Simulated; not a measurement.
A crystal relaxed with r2SCAN in a plane-wave code has space group Pmm2 (No. 25) and a = 3.836 Å, b = 7.739 Å, c = 5.508 Å.

```tsv
atom	site	x	y	z
B	1a	0.0000	0.0000	0.9895
Xx	1c	0.5000	0.0000	0.1985
Al	2h	0.5000	0.2325	0.4986
Xx	2g	0.0000	0.2236	0.7699
Al	1b	0.0000	0.5000	0.0036
Xx	1d	0.5000	0.5000	0.2712
```

r2SCAN gives a direct gap of 1.19 eV at Γ. A second conduction valley, at Z, lies only 23 meV higher, so their order isn't settled. HSE06 gives a direct gap of 1.55 eV at Γ. A second conduction valley, at X, lies only 28 meV higher, so their order isn't settled. Meshes: r2SCAN 6×4×6, HSE06 4×2×4.

**Question.** Which element is Xx?
A. N
B. As
C. P
D. Sb

**Answer.** B. Xx is As: Al3BAs4, ordered on the zincblende lattice (Pmm2) with 8 atoms a cell. B is surrounded by 4 As at 2.11–2.24 Å; As is surrounded by 2 B at 2.24 Å and 2 Al at 2.44 Å; Al is surrounded by 4 As at 2.42–2.44 Å; As is surrounded by 1 B at 2.11 Å and 3 Al at 2.43–2.50 Å; Al is surrounded by 4 As at 2.42–2.50 Å; As is surrounded by 4 Al at 2.42 Å.

Values at 0 K without nuclear motion; spin polarisation is off, and the phase may be a hypothetical one.

The runs are scalar-relativistic, without spin-orbit coupling.

The meshes of the hybrids are coarse, so their gaps aren't converged to the digits shown.

Timing: 6 timed runs behind this (inputs of 8 atoms) took 25 s to 4.4 min of wall time each (median 69 s), on 4 threads of AMD EPYC (Zen 3). Of these: r2SCAN single point, 26 s; r2SCAN relaxation, 71 s; HSE06 single point, 3.3 min. Each time covers all that its run computed. The hosts were shared, so the times are rough. The program was a development build.
